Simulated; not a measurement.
Input for the program (plane-wave DFT, PAW):

```yaml
crystal:
  lattice:
    - [4.3414188973, 0.0, 0.0]
    - [-2.1707094487, 3.7597790536, 0.0]
    - [0.0, 0.0, 10.2601002498]
  atoms:
    - { symbol: Ni, position: [0.0, 0.0, 0.0] }
    - { symbol: Sn, position: [0.6666666667, 0.3333333333, 0.1] }
    - { symbol: Ni, position: [0.3333333333, 0.6666666667, 0.2] }
    - { symbol: Sn, position: [0.6666666667, 0.3333333333, 0.3] }
    - { symbol: Ni, position: [0.0, 0.0, 0.4] }
    - { symbol: Sn, position: [0.3333333333, 0.6666666667, 0.5] }
    - { symbol: Ni, position: [0.6666666667, 0.3333333333, 0.6] }
    - { symbol: Sn, position: [0.0, 0.0, 0.7] }
    - { symbol: Ni, position: [0.3333333333, 0.6666666667, 0.8] }
    - { symbol: Sn, position: [0.6666666667, 0.3333333333, 0.9] }
basis:
  ecutwfc: 420
kpoints:
  mp_grid: { grid: [12, 12, 3] }
hamiltonian:
  xc: pbe
scf:
  occupations: { method: gaussian, width: 0.1 }
output:
  forces: true
  stress: true
  eigenvalues: true
  populations: true
relax:
  adjacent_minimum: "off"
  f_tol: 0.01
  max_steps: 45
  cell: { stress_tol: 0.05 }
```

Command:
```bash
dft run input.yaml --threads 2 --pin off --max-ram 4096MiB --backend cpu --events-out ev --progress --plain --runs-dir out
```

Method: DFT PBE, scalar-relativistic, plane waves, PAW.

Abridged output:

```
Pseudopotentials: kind: paw
Pseudopotential: Ni, paw, valence charge 18, recommended cutoff 420 eV (normal)
Pseudopotential: Sn, paw, valence charge 14, recommended cutoff 420 eV (normal)
Functional definition: PBE
Crystal: 10 atoms, lattice volume = 167.473 Å³
Basis set: ecut = 420 eV, 3305 PW (Γ), exchange–correlation on 60×60×144 points (8 copies of the dense FFT grid, shifted against one another)
Bands: 96, of which v1, the nominal top of the filled ones, is band 80 counted from 1 (79 counted from 0)
Symmetry: 12 space group operations
Space group: P-3m1 (ITA 164), of the structure as read, at distance tolerance 5.5e-5 Å
k-points: 50 of 432
Initial density: superposition of atomic densities (neutral atoms: chi_scale 0, normalization atom), corrected by the library's trained network
Initial wavefunctions: pseudopotential atomic-orbital guess
Functional: x = pbe(κ = 0.804, μ = 0.21951497), c = pbe(β = 0.06672455)
SCF iter   1: F=—  HF=-59308.542121 eV  |F-HF|=—  |Δ(HF+E_count)|=         —  Δρ=8.08e-3  dr2=8.43e-2  ethr=1.77e-3  ⟨swp⟩=5.5  Hψ=20205  notcnv=0  defer=117
SCF iter   2: F=—  HF=-59308.534731 eV  |F-HF|=—  |Δ(HF+E_count)|=   7.39e-3  Δρ=3.17e-3  dr2=1.63e-2  ethr=5.27e-5  ⟨swp⟩=1.6  Hψ=6310  notcnv=0  defer=133
SCF iter   3: F=—  HF=-59308.532802 eV  |F-HF|=—  |Δ(HF+E_count)|=   1.93e-3  Δρ=8.50e-4  dr2=1.91e-3  ethr=1.02e-5  ⟨swp⟩=1.1  Hψ=4483  notcnv=0  defer=133
SCF iter   4: F=—  HF=-59308.532632 eV  |F-HF|=—  |Δ(HF+E_count)|=   1.70e-4  Δρ=2.51e-4  dr2=1.16e-4  ethr=1.19e-6  ⟨swp⟩=2.1  Hψ=6909  notcnv=0  defer=133
SCF iter   5: F=—  HF=-59308.532614 eV  |F-HF|=—  |Δ(HF+E_count)|=   1.76e-5  Δρ=9.72e-5  dr2=1.75e-5  ethr=7.24e-8  ⟨swp⟩=2.0  Hψ=7239  notcnv=0  defer=133
SCF iter   6: F=—  HF=-59308.532563 eV  |F-HF|=—  |Δ(HF+E_count)|=   5.07e-5  Δρ=3.32e-5  dr2=2.15e-6  ethr=1.09e-8  ⟨swp⟩=2.0  Hψ=5897  notcnv=0  defer=133
SCF iter   7: F=—  HF=-59308.532563 eV  |F-HF|=—  |Δ(HF+E_count)|=   1.34e-7  Δρ=1.36e-5  dr2=3.10e-7  ethr=1.34e-9  ⟨swp⟩=2.0  Hψ=6139  notcnv=0  defer=133
SCF iter   8: F=-59308.532563 eV  HF=-59308.532563 eV  |F-HF|=7.23e-9  |Δ(HF+E_count)|=   2.97e-8  Δρ=2.73e-6  dr2=1.50e-8  ethr=6.25e-11  ⟨swp⟩=12.2  Hψ=27315  notcnv=0
SCF 1 converged in 8 iterations: F = -59308.532563 eV  dr2 = 1.50e-8
relax step   1: F+E_penalty+E_count = -59308.53256327 eV  Δ(F+E_penalty+E_count) = +0.000e0 eV  max|allowed force component| = 1.896e1 eV/Å  Δτ_max = 0.0000 Å  P = +23.684 GPa  Ω = 167.473 Å³  (8 SCF iters, dr2 threshold 1.00e-7 eV, accepted)
Crystal: 10 atoms, lattice volume = 171.601 Å³
Basis set: ecut = 420 eV, 3365 PW (Γ), exchange–correlation on 60×60×144 points (8 copies of the dense FFT grid, shifted against one another)
Initial density: handed on by an earlier stage of this run
Initial wavefunctions: those handed on with the density
SCF iter   1: F=—  HF=-59314.811878 eV  |F-HF|=—  |Δ(HF+E_count)|=         —  Δρ=1.36e-2  dr2=2.49e-1  ethr=1.54e-4  ⟨swp⟩=2.2  Hψ=26220  notcnv=0
SCF iter   2: F=—  HF=-59314.776646 eV  |F-HF|=—  |Δ(HF+E_count)|=   3.52e-2  Δρ=6.65e-3  dr2=6.64e-2  ethr=1.54e-4  ⟨swp⟩=2.0  Hψ=7611  notcnv=0
SCF iter   3: F=—  HF=-59314.766089 eV  |F-HF|=—  |Δ(HF+E_count)|=   1.06e-2  Δρ=1.43e-3  dr2=5.16e-3  ethr=4.15e-5  ⟨swp⟩=2.0  Hψ=6067  notcnv=0
SCF iter   4: F=—  HF=-59314.765528 eV  |F-HF|=—  |Δ(HF+E_count)|=   5.60e-4  Δρ=5.54e-4  dr2=4.40e-4  ethr=3.22e-6  ⟨swp⟩=2.6  Hψ=7294  notcnv=0
SCF iter   5: F=—  HF=-59314.765493 eV  |F-HF|=—  |Δ(HF+E_count)|=   3.51e-5  Δρ=2.54e-4  dr2=9.32e-5  ethr=2.75e-7  ⟨swp⟩=2.0  Hψ=6270  notcnv=0
SCF iter   6: F=—  HF=-59314.765482 eV  |F-HF|=—  |Δ(HF+E_count)|=   1.10e-5  Δρ=6.23e-5  dr2=1.04e-5  ethr=5.83e-8  ⟨swp⟩=2.0  Hψ=7639  notcnv=0
SCF iter   7: F=—  HF=-59314.765483 eV  |F-HF|=—  |Δ(HF+E_count)|=   4.76e-7  Δρ=2.86e-5  dr2=3.68e-6  ethr=6.51e-9  ⟨swp⟩=2.1  Hψ=6437  notcnv=0
SCF iter   8: F=-59314.765482 eV  HF=-59314.765483 eV  |F-HF|=4.84e-7  |Δ(HF+E_count)|=   8.54e-8  Δρ=9.16e-6  dr2=6.20e-7  ethr=6.25e-10  ⟨swp⟩=4.6  Hψ=20991  notcnv=0
SCF 2 converged in 8 iterations: F = -59314.765482 eV  dr2 = 6.20e-7
relax step   2: F+E_penalty+E_count = -59314.76548230 eV  Δ(F+E_penalty+E_count) = -6.233e0 eV  max|allowed force component| = 6.819e0 eV/Å  Δτ_max = 0.1941 Å  P = +9.397 GPa  Ω = 171.601 Å³  energy of the carried Pulay correction = -3.159e-3 eV  (8 SCF iters, dr2 threshold 1.00e-6 eV, accepted)
Crystal: 10 atoms, lattice volume = 175.190 Å³
Basis set: ecut = 420 eV, 3451 PW (Γ), exchange–correlation on 60×60×144 points (8 copies of the dense FFT grid, shifted against one another)
SCF iter   1: F=—  HF=-59316.747314 eV  |F-HF|=—  |Δ(HF+E_count)|=         —  Δρ=9.50e-3  dr2=2.25e-1  ethr=1.41e-4  ⟨swp⟩=2.6  Hψ=25270  notcnv=0
SCF iter   2: F=—  HF=-59316.730830 eV  |F-HF|=—  |Δ(HF+E_count)|=   1.65e-2  Δρ=4.69e-3  dr2=8.84e-2  ethr=1.41e-4  ⟨swp⟩=1.0  Hψ=4800  notcnv=0
SCF iter   3: F=—  HF=-59316.723654 eV  |F-HF|=—  |Δ(HF+E_count)|=   7.18e-3  Δρ=1.28e-3  dr2=9.59e-3  ethr=5.52e-5  ⟨swp⟩=2.0  Hψ=5701  notcnv=0
SCF iter   4: F=—  HF=-59316.723066 eV  |F-HF|=—  |Δ(HF+E_count)|=   5.88e-4  Δρ=6.45e-4  dr2=1.88e-3  ethr=5.99e-6  ⟨swp⟩=1.9  Hψ=7804  notcnv=0
SCF iter   5: F=—  HF=-59316.722885 eV  |F-HF|=—  |Δ(HF+E_count)|=   1.82e-4  Δρ=1.99e-4  dr2=1.68e-4  ethr=1.17e-6  ⟨swp⟩=1.4  Hψ=5033  notcnv=0
SCF iter   6: F=—  HF=-59316.722834 eV  |F-HF|=—  |Δ(HF+E_count)|=   5.11e-5  Δρ=8.49e-5  dr2=5.34e-5  ethr=1.05e-7  ⟨swp⟩=2.0  Hψ=5949  notcnv=0
SCF iter   7: F=—  HF=-59316.722831 eV  |F-HF|=—  |Δ(HF+E_count)|=   2.86e-6  Δρ=3.60e-5  dr2=1.86e-6  ethr=3.34e-8  ⟨swp⟩=1.1  Hψ=4804  notcnv=0
SCF iter   8: F=-59316.722830 eV  HF=-59316.722831 eV  |F-HF|=2.61e-7  |Δ(HF+E_count)|=   1.18e-7  Δρ=1.46e-5  dr2=4.72e-7  ethr=6.25e-10  ⟨swp⟩=8.4  Hψ=26392  notcnv=0
SCF 3 converged in 8 iterations: F = -59316.722830 eV  dr2 = 4.72e-7
relax step   3: F+E_penalty+E_count = -59316.72283032 eV  Δ(F+E_penalty+E_count) = -1.957e0 eV  max|allowed force component| = 3.138e0 eV/Å  Δτ_max = 0.0679 Å  P = +4.404 GPa  Ω = 175.190 Å³  energy of the carried Pulay correction = -5.843e-3 eV  (8 SCF iters, dr2 threshold 1.00e-6 eV, accepted)
Crystal: 10 atoms, lattice volume = 176.571 Å³
Basis set: ecut = 420 eV, 3405 PW (Γ), exchange–correlation on 60×60×144 points (8 copies of the dense FFT grid, shifted against one another)
SCF iter   1: F=—  HF=-59317.766973 eV  |F-HF|=—  |Δ(HF+E_count)|=         —  Δρ=9.95e-3  dr2=2.92e-1  ethr=1.85e-4  ⟨swp⟩=2.7  Hψ=30246  notcnv=0
SCF iter   2: F=—  HF=-59317.755119 eV  |F-HF|=—  |Δ(HF+E_count)|=   1.19e-2  Δρ=6.41e-3  dr2=1.04e-1  ethr=1.83e-4  ⟨swp⟩=3.4  Hψ=9562  notcnv=0
SCF iter   3: F=—  HF=-59317.732624 eV  |F-HF|=—  |Δ(HF+E_count)|=   2.25e-2  Δρ=3.57e-3  dr2=1.38e-2  ethr=6.52e-5  ⟨swp⟩=2.2  Hψ=8617  notcnv=0  defer=7
SCF iter   4: F=—  HF=-59317.730774 eV  |F-HF|=—  |Δ(HF+E_count)|=   1.85e-3  Δρ=8.49e-4  dr2=1.22e-3  ethr=8.62e-6  ⟨swp⟩=2.0  Hψ=8589  notcnv=0  defer=7
SCF iter   5: F=—  HF=-59317.730774 eV  |F-HF|=—  |Δ(HF+E_count)|=   3.38e-7  Δρ=3.09e-4  dr2=2.02e-4  ethr=7.63e-7  ⟨swp⟩=2.0  Hψ=5162  notcnv=0  defer=7
   ...
SCF iter   8: F=-59319.055189 eV  HF=-59319.055189 eV  |F-HF|=5.82e-11  |Δ(HF+E_count)|=  1.46e-11  Δρ=1.62e-7  dr2=2.85e-11  ethr=1.00e-12  ⟨swp⟩=4.5  Hψ=19276  notcnv=0
SCF 42 converged in 8 iterations: F = -59319.055189 eV  dr2 = 2.85e-11
Crystal: 10 atoms, lattice volume = 173.982 Å³
Basis set: ecut = 420 eV, 3471 PW (Γ), exchange–correlation on 48×48×256 points (8 copies of the dense FFT grid, shifted against one another)
SCF iter   1: F=—  HF=-59319.078566 eV  |F-HF|=—  |Δ(HF+E_count)|=         —  Δρ=2.30e-3  dr2=1.58e-2  ethr=9.98e-6  ⟨swp⟩=2.2  Hψ=24493  notcnv=0
SCF iter   2: F=—  HF=-59319.078026 eV  |F-HF|=—  |Δ(HF+E_count)|=   5.39e-4  Δρ=1.02e-3  dr2=5.78e-3  ethr=9.88e-6  ⟨swp⟩=1.0  Hψ=4800  notcnv=0
SCF iter   3: F=—  HF=-59319.077821 eV  |F-HF|=—  |Δ(HF+E_count)|=   2.06e-4  Δρ=2.83e-4  dr2=7.62e-4  ethr=3.61e-6  ⟨swp⟩=1.0  Hψ=4800  notcnv=0
SCF iter   4: F=—  HF=-59319.077776 eV  |F-HF|=—  |Δ(HF+E_count)|=   4.46e-5  Δρ=1.21e-4  dr2=6.03e-5  ethr=4.76e-7  ⟨swp⟩=1.0  Hψ=4800  notcnv=0
SCF iter   5: F=—  HF=-59319.077775 eV  |F-HF|=—  |Δ(HF+E_count)|=   1.28e-6  Δρ=2.78e-5  dr2=5.33e-6  ethr=3.77e-8  ⟨swp⟩=1.2  Hψ=4818  notcnv=0
SCF iter   6: F=—  HF=-59319.077775 eV  |F-HF|=—  |Δ(HF+E_count)|=   1.74e-7  Δρ=1.36e-5  dr2=2.88e-6  ethr=6.25e-10  ⟨swp⟩=7.6  Hψ=22396  notcnv=0
SCF iter   7: F=-59319.077775 eV  HF=-59319.077775 eV  |F-HF|=8.48e-8  |Δ(HF+E_count)|=   6.64e-8  Δρ=8.07e-6  dr2=9.93e-8  ethr=6.25e-10  ⟨swp⟩=3.0  Hψ=17046  notcnv=0
SCF 43 converged in 7 iterations: F = -59319.077775 eV  dr2 = 9.93e-8
relax step  43: F+E_penalty+E_count = -59319.07777486 eV  Δ(F+E_penalty+E_count) = -2.259e-2 eV  max|allowed force component| = 7.086e-3 eV/Å  Δτ_max = 0.0013 Å  P = +0.146 GPa  Ω = 173.982 Å³  energy of the carried Pulay correction = +2.045e-5 eV  (7 SCF iters, dr2 threshold 1.00e-6 eV, accepted)
Crystal: 10 atoms, lattice volume = 172.973 Å³
Basis set: ecut = 420 eV, 3449 PW (Γ), exchange–correlation on 48×48×256 points (8 copies of the dense FFT grid, shifted against one another)
SCF iter   1: F=—  HF=-59319.080523 eV  |F-HF|=—  |Δ(HF+E_count)|=         —  Δρ=2.24e-3  dr2=8.98e-3  ethr=5.66e-6  ⟨swp⟩=2.3  Hψ=24791  notcnv=0
SCF iter   2: F=—  HF=-59319.080055 eV  |F-HF|=—  |Δ(HF+E_count)|=   4.68e-4  Δρ=1.05e-3  dr2=3.23e-3  ethr=5.61e-6  ⟨swp⟩=1.0  Hψ=4800  notcnv=0
SCF iter   3: F=—  HF=-59319.079912 eV  |F-HF|=—  |Δ(HF+E_count)|=   1.42e-4  Δρ=2.17e-4  dr2=3.91e-4  ethr=2.02e-6  ⟨swp⟩=1.0  Hψ=4800  notcnv=0
SCF iter   4: F=—  HF=-59319.079907 eV  |F-HF|=—  |Δ(HF+E_count)|=   5.40e-6  Δρ=1.05e-4  dr2=3.52e-5  ethr=2.44e-7  ⟨swp⟩=1.6  Hψ=5137  notcnv=0
SCF iter   5: F=—  HF=-59319.079907 eV  |F-HF|=—  |Δ(HF+E_count)|=   3.18e-8  Δρ=2.99e-5  dr2=4.25e-6  ethr=2.20e-8  ⟨swp⟩=2.0  Hψ=5698  notcnv=0
SCF iter   6: F=—  HF=-59319.079907 eV  |F-HF|=—  |Δ(HF+E_count)|=   5.63e-8  Δρ=1.13e-5  dr2=1.55e-6  ethr=6.25e-10  ⟨swp⟩=7.6  Hψ=22505  notcnv=0
SCF iter   7: F=-59319.079907 eV  HF=-59319.079907 eV  |F-HF|=3.37e-8  |Δ(HF+E_count)|=   3.78e-8  Δρ=5.51e-6  dr2=4.29e-8  ethr=6.25e-10  ⟨swp⟩=3.8  Hψ=13304  notcnv=0
SCF 44 converged in 7 iterations: F = -59319.079907 eV  dr2 = 4.29e-8
relax step  44: F+E_penalty+E_count = -59319.07990693 eV  Δ(F+E_penalty+E_count) = -2.132e-3 eV  max|allowed force component| = 5.172e-3 eV/Å  Δτ_max = 0.0031 Å  P = +0.209 GPa  Ω = 172.973 Å³  energy of the carried Pulay correction = +4.349e-4 eV  (7 SCF iters, dr2 threshold 1.00e-6 eV, accepted)
Crystal: 10 atoms, lattice volume = 173.696 Å³
Basis set: ecut = 420 eV, 3461 PW (Γ), exchange–correlation on 48×48×256 points (8 copies of the dense FFT grid, shifted against one another)
SCF iter   1: F=—  HF=-59319.082932 eV  |F-HF|=—  |Δ(HF+E_count)|=         —  Δρ=7.94e-4  dr2=9.40e-4  ethr=5.71e-7  ⟨swp⟩=3.0  Hψ=25366  notcnv=0
SCF iter   2: F=—  HF=-59319.082889 eV  |F-HF|=—  |Δ(HF+E_count)|=   4.32e-5  Δρ=3.85e-4  dr2=3.82e-4  ethr=5.71e-7  ⟨swp⟩=1.0  Hψ=4800  notcnv=0
SCF iter   3: F=—  HF=-59319.082877 eV  |F-HF|=—  |Δ(HF+E_count)|=   1.26e-5  Δρ=6.07e-5  dr2=4.42e-5  ethr=2.39e-7  ⟨swp⟩=1.0  Hψ=4800  notcnv=0
SCF iter   4: F=—  HF=-59319.082871 eV  |F-HF|=—  |Δ(HF+E_count)|=   5.68e-6  Δρ=3.33e-5  dr2=4.34e-6  ethr=2.76e-8  ⟨swp⟩=1.9  Hψ=5538  notcnv=0
SCF iter   5: F=—  HF=-59319.082863 eV  |F-HF|=—  |Δ(HF+E_count)|=   8.20e-6  Δρ=1.47e-5  dr2=8.09e-7  ethr=2.72e-9  ⟨swp⟩=2.0  Hψ=5953  notcnv=0
SCF iter   6: F=—  HF=-59319.082863 eV  |F-HF|=—  |Δ(HF+E_count)|=   3.75e-8  Δρ=4.61e-6  dr2=1.79e-7  ethr=5.06e-10  ⟨swp⟩=2.0  Hψ=5607  notcnv=0
SCF iter   7: F=—  HF=-59319.082863 eV  |F-HF|=—  |Δ(HF+E_count)|=   3.82e-9  Δρ=1.38e-6  dr2=3.75e-9  ethr=1.12e-10  ⟨swp⟩=1.0  Hψ=4804  notcnv=0
SCF iter   8: F=—  HF=-59319.082863 eV  |F-HF|=—  |Δ(HF+E_count)|=  2.04e-10  Δρ=5.53e-7  dr2=2.21e-9  ethr=2.35e-12  ⟨swp⟩=2.1  Hψ=6833  notcnv=0
SCF iter   9: F=—  HF=-59319.082863 eV  |F-HF|=—  |Δ(HF+E_count)|=  5.82e-11  Δρ=2.75e-7  dr2=1.57e-10  ethr=1.38e-12  ⟨swp⟩=1.0  Hψ=4800  notcnv=0
SCF iter  10: F=-59319.082863 eV  HF=-59319.082863 eV  |F-HF|=5.82e-11  |Δ(HF+E_count)|=  7.28e-12  Δρ=8.51e-8  dr2=7.22e-11  ethr=1.00e-12  ⟨swp⟩=4.4  Hψ=17500  notcnv=0
SCF 45 converged in 10 iterations: F = -59319.082863 eV  dr2 = 7.22e-11
relax step  45: F+E_penalty+E_count = -59319.08286262 eV  Δ(F+E_penalty+E_count) = -2.956e-3 eV  max|allowed force component| = 2.849e-3 eV/Å  Δτ_max = 0.0016 Å  P = -0.021 GPa  Ω = 173.696 Å³  energy of the carried Pulay correction = +1.050e-4 eV  (10 SCF iters, accepted)
Basis set: ecut = 420 eV, 3461 PW (Γ), exchange–correlation on 48×48×270 points (8 copies of the dense FFT grid, shifted against one another)
SCF iter   1: F=—  HF=-59319.081394 eV  |F-HF|=—  |Δ(HF+E_count)|=         —  Δρ=5.04e-4  dr2=9.58e-6  ethr=4.66e-8  ⟨swp⟩=3.8  Hψ=32783  notcnv=0
SCF iter   2: F=—  HF=-59319.082420 eV  |F-HF|=—  |Δ(HF+E_count)|=   1.03e-3  Δρ=2.57e-4  dr2=2.58e-6  ethr=5.99e-9  ⟨swp⟩=1.0  Hψ=4800  notcnv=0
SCF iter   3: F=—  HF=-59319.082793 eV  |F-HF|=—  |Δ(HF+E_count)|=   3.73e-4  Δρ=7.97e-6  dr2=5.04e-8  ethr=1.61e-9  ⟨swp⟩=1.0  Hψ=4800  notcnv=0
SCF iter   4: F=—  HF=-59319.082793 eV  |F-HF|=—  |Δ(HF+E_count)|=   7.68e-8  Δρ=1.51e-6  dr2=3.15e-9  ethr=3.15e-11  ⟨swp⟩=2.0  Hψ=6551  notcnv=0
SCF iter   5: F=—  HF=-59319.082793 eV  |F-HF|=—  |Δ(HF+E_count)|=  3.49e-10  Δρ=5.28e-7  dr2=4.78e-10  ethr=1.97e-12  ⟨swp⟩=1.8  Hψ=5210  notcnv=0
SCF iter   6: F=-59319.082793 eV  HF=-59319.082793 eV  |F-HF|=6.55e-11  |Δ(HF+E_count)|=  1.46e-10  Δρ=7.37e-8  dr2=4.12e-11  ethr=1.00e-12  ⟨swp⟩=5.9  Hψ=18767  notcnv=0
SCF 46 converged in 6 iterations: F = -59319.082793 eV  dr2 = 4.12e-11
SCF converged after 6 iterations
Free energy (F): -59319.082793 eV
Harris-Foulkes:  -59319.082793 eV  (|F-HF|=6.55e-11)
Internal energy: -59319.051173 eV  (E = F + TS)
E sigma→0 (E₀):  -59319.066983 eV
Entropy (-TS):   -0.031620 eV (-3.162 meV/atom)
Fermi energy:    14.310962 eV
--- Per-component energies (eV) ---
  E_band       = -1896.567628
  E_kinetic    = 2364.109342
  E_local      = -24143.943192  (includes V_loc(G=0)·N_el)
  E_nonlocal   = 3058.953704
  E_hartree    = 11168.336350
  E_xc         = -2332.115464
  E_vxc        = -1021.961150  (∫ρ·V_xc dr)
  E_paw        = -28879.130476  (= ΣΔE_a)
  E_vpaw       = -4490.401493  (= ΣTr[D̂ρ^β])
  E_aug_tail   = 0.002606  (compensation charges beyond the density's cutoff)
  E_ewald      = -20555.264043
  E_smearing   = -0.031620  (= −TS)
--- Forces (eV/Å), atoms counted from 1 ---
  atom   1  Ni     0.00000000     0.00000000    -0.00280079
  atom   2  Sn     0.00000000     0.00000000     0.00000000
  atom   3  Ni     0.00000000     0.00000000     0.00280079
  atom   4  Sn     0.00000000     0.00000000     0.00032590
  atom   5  Ni     0.00000000     0.00000000    -0.00285086
  atom   6  Sn     0.00000000     0.00000000     0.00051951
  atom   7  Ni     0.00000000     0.00000000     0.00000000
  atom   8  Sn     0.00000000     0.00000000    -0.00051951
  atom   9  Ni     0.00000000     0.00000000     0.00285086
  atom  10  Sn     0.00000000     0.00000000    -0.00032590
--- Stress (GPa, compression-positive) ---
       -0.011283       0.000000       0.000000
        0.000000      -0.011283       0.000000
        0.000000       0.000000      -0.047320
  P = ⅓ Tr σ = -0.0233 GPa (-0.233 kbar)
--- Band table (eV; the first three rows and the last of 50) ---
  k-point 0: bands = ["-88.4513", "-88.4513", "-88.4434", "-88.4434", "-88.4311", "-49.0822", "-49.0821", "-49.0138", "-49.0138", "-49.0044", "-48.7927", "-48.7927", "-48.7927", "-48.7927", "-48.7783", "-48.7783", "-48.7713", "-48.7713", "-48.7713", "-48.7713", "-7.1808", "-7.1808", "-7.1430", "-7.1430", "-7.1429", "-7.1429", "-7.1191", "-7.0980", "-7.0980", "-7.0966", "-7.0966", "-7.0700", "-7.0649", "-7.0203", "-7.0113", "-6.9992", "-6.9992", "-6.9566", "-6.9566", "-6.9563", "-6.9563", "-6.9079", "-6.9079", "-6.9022", "-6.9022", "2.9081", "3.2757", "3.2811", "4.1318", "4.1662", "8.1054", "8.1589", "10.4131", "10.4172", "11.9559", "12.5497", "12.5835", "12.6800", "12.6800", "12.7169", "12.7 ...
  k-point 1: bands = ["-88.4513", "-88.4513", "-88.4434", "-88.4434", "-88.4311", "-49.0822", "-49.0821", "-49.0138", "-49.0138", "-49.0044", "-48.7927", "-48.7927", "-48.7927", "-48.7927", "-48.7783", "-48.7783", "-48.7713", "-48.7713", "-48.7713", "-48.7713", "-7.1808", "-7.1808", "-7.1430", "-7.1430", "-7.1429", "-7.1429", "-7.1191", "-7.0980", "-7.0980", "-7.0966", "-7.0966", "-7.0701", "-7.0649", "-7.0203", "-7.0113", "-6.9992", "-6.9992", "-6.9566", "-6.9566", "-6.9563", "-6.9563", "-6.9079", "-6.9079", "-6.9022", "-6.9022", "2.9471", "3.0814", "3.5431", "3.8494", "4.3506", "7.7588", "8.7683", "9.5584", "11.2214", "11.7792", "12.5448", "12.6033", "12.6486", "12.6799", "12.6799", "12.73 ...
  k-point 2: bands = ["-88.4512", "-88.4512", "-88.4434", "-88.4434", "-88.4311", "-49.0822", "-49.0820", "-49.0138", "-49.0138", "-49.0043", "-48.7931", "-48.7931", "-48.7928", "-48.7928", "-48.7788", "-48.7785", "-48.7718", "-48.7718", "-48.7715", "-48.7714", "-7.1840", "-7.1668", "-7.1461", "-7.1461", "-7.1289", "-7.1289", "-7.1097", "-7.1010", "-7.0999", "-7.0839", "-7.0826", "-7.0606", "-7.0555", "-7.0109", "-7.0075", "-7.0022", "-7.0010", "-6.9647", "-6.9643", "-6.9584", "-6.9581", "-6.9156", "-6.9110", "-6.9096", "-6.9041", "3.0484", "3.4139", "3.4194", "4.2617", "4.2955", "8.2473", "8.3036", "10.5061", "10.5128", "12.0022", "12.5382", "12.5592", "12.5747", "12.5870", "12.6006", "12.6 ...
  k-point 49: bands = ["-88.4508", "-88.4508", "-88.4429", "-88.4429", "-88.4306", "-49.0813", "-49.0813", "-49.0130", "-49.0130", "-49.0035", "-48.7978", "-48.7978", "-48.7978", "-48.7978", "-48.7835", "-48.7835", "-48.7766", "-48.7765", "-48.7764", "-48.7764", "-7.1025", "-7.1025", "-7.0675", "-7.0675", "-7.0620", "-7.0620", "-7.0599", "-7.0599", "-7.0268", "-7.0268", "-7.0264", "-7.0264", "-7.0185", "-7.0124", "-7.0124", "-7.0087", "-6.9802", "-6.9777", "-6.9777", "-6.9763", "-6.9733", "-6.9233", "-6.9175", "-6.8696", "-6.8696", "8.2598", "8.5201", "8.5940", "8.5940", "8.7715", "10.3022", "10.3022", "10.3420", "10.3420", "10.3538", "11.0728", "11.0728", "11.1257", "11.1384", "11.1384", "1 ...
--- Relaxed structure (41 steps of the walk, 39 accepted, 5 SCFs on fresh bases) ---
  F+E_penalty+E_count = -59319.08279337 eV   max|allowed force component| = 2.851e-3 eV/Å   (the final SCF, on the basis selected at the relaxed cell)
  cell:  # Å, volume = 173.6961 Å³
    - [3.22691463, 0.0, 0.0]
    - [-1.61345731, 2.79459005, 0.0]
    - [0.0, 0.0, 19.26125246]
  atoms:
    - { symbol: Ni, position: [0.0, 0.0, 0.00013453] }
    - { symbol: Sn, position: [0.66666666, 0.33333333, 0.1] }
    - { symbol: Ni, position: [0.33333333, 0.66666666, 0.19986546] }
    - { symbol: Sn, position: [0.66666666, 0.33333333, 0.30005691] }
    - { symbol: Ni, position: [0.0, 0.0, 0.39984924] }
    - { symbol: Sn, position: [0.33333333, 0.66666666, 0.50007007] }
    - { symbol: Ni, position: [0.66666666, 0.33333333, 0.60000000] }
    - { symbol: Sn, position: [0.0, 0.0, 0.69992992] }
    - { symbol: Ni, position: [0.33333333, 0.66666666, 0.80015075] }
    - { symbol: Sn, position: [0.66666666, 0.33333333, 0.89994308] }
--- Löwdin populations: 10 sites ---
  site symbol q [e]
     0     Ni     17.5977
     1     Sn     14.2105
     2     Ni     17.5977
     3     Sn     14.2190
     4     Ni     17.5905
     5     Sn     14.2288
     6     Ni     17.5889
     7     Sn     14.2288
     8     Ni     17.5905
     9     Sn     14.2190
  spilling = 0.005802 (of n_electrons = 160.000000)
```

The relaxation met its thresholds.

Time: 8.7 min on 2 threads of AMD EPYC 9R45 96-Core Processor (Zen 5) (shared host), peak memory 1 GiB.